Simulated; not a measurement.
Below is a relaxed structure of GaAs3. The cell was found from a proposed guess, not taken from experiment.

Theory: DFT PBE, scalar-relativistic, plane waves, PAW. Cutoff 420 eV, Γ-centred mesh, Gaussian smearing, no spin polarisation.

```cif
data_structure
_symmetry_space_group_name_H-M 'P 1'
_symmetry_Int_Tables_number 1
_cell_length_a 3.9683
_cell_length_b 3.9683
_cell_length_c 13.4545
_cell_angle_alpha 90.000
_cell_angle_beta 90.000
_cell_angle_gamma 120.000
_cell_volume 183.49
loop_
_atom_site_label
_atom_site_type_symbol
_atom_site_fract_x
_atom_site_fract_y
_atom_site_fract_z
_atom_site_occupancy
Ga1 Ga 0.33333 0.66667 0.08436 1
Ga2 Ga 0.66667 0.33333 0.33438 1
As1 As 0.33333 0.66667 0.27248 1
As2 As 0.66667 0.33333 0.52297 1
As3 As 0.00000 0.00000 0.01553 1
As4 As 0.00000 0.00000 0.61083 1
As5 As 0.33333 0.66667 0.76240 1
As6 As 0.66667 0.33333 0.85505 1
```

Energies over the elements count from the elements' standard structures at the same level, with no fitted energy shifts.

Question: What space group does it have?

Answer: P3m1 (No. 156). Conventional cell: a = 3.968 Å, c = 13.455 Å. Ga on its first site is surrounded by 4 As at 2.47–2.53 Å; Ga on its second site has 4 As at 2.44–2.54 Å; As on its first site is surrounded by 4 Ga at 2.44–2.53 Å; As on its second site is surrounded by 1 Ga at 2.54 Å and 3 As at 2.58 Å; 4 more sites not described.

Question: What is its formation energy per atom?

Answer: −0.083 eV/atom. Whether it is stable depends on the other phases of the system, which aren't compared here.

Question: Is it a metal?

Answer: No, the gap on the 12×12×4 mesh is 0.13 eV.

The last run used a 12×12×4 mesh (in the run's order of axes) for its 8-atom cell and Gaussian smearing of 0.01 eV. No dispersion correction is applied, so the spacing and binding between layers, chains or molecules are poorly described. Kohn–Sham gaps at this level usually fall short of measured ones. The reference form of As is held partly by dispersion forces, which this level lacks. Small gaps are read on the mesh alone, and bands can cross between its points. A later test with randomly moved atoms came back to the same energy, though modes that don't fit the test's cell weren't probed.

Cost: of two of the runs behind this (PBE cell relaxation; inputs of 8 atoms), the shorter needed 87 s of wall time and the longer 9.6 min, on one thread of Arm Neoverse V2. Launch command: `dft run input.yaml --threads 1 --pin off --max-ram 2560MiB --backend cpu --events-out ev --progress --plain --runs-dir out`. The hosts were shared with other jobs. The program was a development build.
